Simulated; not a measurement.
An ordered 4-atom cell of Zn2TeS on the zincblende lattice (P-4m2): a relaxation of cell and atoms (PBE). The starting cell was estimated from covalent radii.

```yaml
crystal:
  lattice:
    - [3.8749294738, 0.0, 0.0]
    - [0.0, 3.8749294738, 0.0]
    - [0.0, 0.0, 5.479977815]
  atoms:
    - { symbol: S, position: [0.0, 0.0, 0.0] }
    - { symbol: Zn, position: [0.0, 0.5, 0.75] }
    - { symbol: Te, position: [0.5, 0.5, 0.5] }
    - { symbol: Zn, position: [0.5, 0.0, 0.25] }
kpoints:
  mp_grid: { grid: [6, 6, 4] }
hamiltonian:
  xc: pbe
scf:
  occupations: { method: fermi_dirac, width: 0.02 }
relax:
  f_tol: 0.005
  cell: {}
```

The trajectory has 7 recorded frames, each with fractional positions and then forces in eV/Å along x, y and z. The last, and any step after a large change of cell, is solved on a basis re-selected at its cell; pressure is positive in compression.

Step 1: energy 0.0 meV/atom from step 1, largest force component 2.455 eV/Å, pressure +17.03 GPa; a = 3.875 Å, b = 3.875 Å, c = 5.480 Å, α = 90.00°, β = 90.00°, γ = 90.00°
```
S  0.0000 0.0000 0.0000     0.000   0.000   0.000
Zn 0.0000 0.5000 0.7500     0.000   0.000   2.455
Te 0.5000 0.5000 0.5000     0.000   0.000   0.000
Zn 0.5000 0.0000 0.2500     0.000   0.000  -2.455
```

Step 2: energy -255.8 meV/atom from step 1, largest force component 0.323 eV/Å, pressure +2.96 GPa; a = 4.065 Å, b = 4.065 Å, c = 5.683 Å, α = 90.00°, β = 90.00°, γ = 90.00°
```
S  0.0000 0.0000 0.0000     0.000   0.000   0.000
Zn 0.0000 0.5000 0.7758     0.000   0.000   0.323
Te 0.5000 0.5000 0.5000     0.000   0.000   0.000
Zn 0.5000 0.0000 0.2242     0.000   0.000  -0.323
```

Step 3: energy -266.5 meV/atom from step 1, largest force component 0.062 eV/Å, pressure +0.91 GPa; a = 4.096 Å, b = 4.096 Å, c = 5.773 Å, α = 90.00°, β = 90.00°, γ = 90.00°
```
S  0.0000 0.0000 0.0000     0.000   0.000   0.000
Zn 0.0000 0.5000 0.7799     0.000   0.000   0.062
Te 0.5000 0.5000 0.5000     0.000   0.000   0.000
Zn 0.5000 0.0000 0.2201     0.000   0.000  -0.062
```

Step 4: energy -267.5 meV/atom from step 1, largest force component 0.004 eV/Å, pressure +0.11 GPa; a = 4.115 Å, b = 4.115 Å, c = 5.797 Å, α = 90.00°, β = 90.00°, γ = 90.00°
```
S  0.0000 0.0000 0.0000     0.000   0.000   0.000
Zn 0.0000 0.5000 0.7809     0.000   0.000  -0.004
Te 0.5000 0.5000 0.5000     0.000   0.000   0.000
Zn 0.5000 0.0000 0.2191     0.000   0.000   0.004
```

Step 5: energy -267.5 meV/atom from step 1, largest force component 0.005 eV/Å, pressure 0.00 GPa; a = 4.121 Å, b = 4.121 Å, c = 5.793 Å, α = 90.00°, β = 90.00°, γ = 90.00°
```
S  0.0000 0.0000 0.0000     0.000   0.000   0.000
Zn 0.0000 0.5000 0.7807     0.000   0.000   0.005
Te 0.5000 0.5000 0.5000     0.000   0.000   0.000
Zn 0.5000 0.0000 0.2193     0.000   0.000  -0.005
```

Step 6: energy -267.5 meV/atom from step 1, largest force component 0.000 eV/Å, pressure 0.00 GPa; a = 4.121 Å, b = 4.121 Å, c = 5.792 Å, α = 90.00°, β = 90.00°, γ = 90.00°
```
S  0.0000 0.0000 0.0000     0.000   0.000   0.000
Zn 0.0000 0.5000 0.7808     0.000   0.000   0.000
Te 0.5000 0.5000 0.5000     0.000   0.000   0.000
Zn 0.5000 0.0000 0.2192     0.000   0.000   0.000
```

Step 7: energy -269.3 meV/atom from step 1, largest force component 0.001 eV/Å, pressure +0.02 GPa; a = 4.121 Å, b = 4.121 Å, c = 5.792 Å, α = 90.00°, β = 90.00°, γ = 90.00°
```
S  0.0000 0.0000 0.0000     0.000   0.000   0.000
Zn 0.0000 0.5000 0.7808     0.000   0.000   0.001
Te 0.5000 0.5000 0.5000     0.000   0.000   0.000
Zn 0.5000 0.0000 0.2192     0.000   0.000  -0.001
```

The walk took 6 steps and changed the volume by +19.5 %. The last SCF, on a fresh basis, lies 269 meV an atom below the first. At the end: the symmetry is P-4m2 (No. 115, tetragonal); a = 4.121 Å, c = 5.792 Å in the conventional setting, 24.59 Å³ an atom. Around S lie 4 Zn at 2.42 Å; around Zn lie 2 S at 2.42 Å and 2 Te at 2.63 Å; around Te lie 4 Zn at 2.63 Å.

Run as `dft run input.yaml --threads 2 --pin off --max-ram 2211MiB --backend cpu --events-out ev --progress --plain --runs-dir out`.

Note: simulated data, non-magnetic, for a generated structure that need not be the stable one.

Wall time of the runs with 4 atoms in the input: PBE band structure, 4.1 s; PBE relaxation, 11 s. They ran on 2 threads (processor not recorded). This isn't a like-for-like benchmark. The program was a development build.
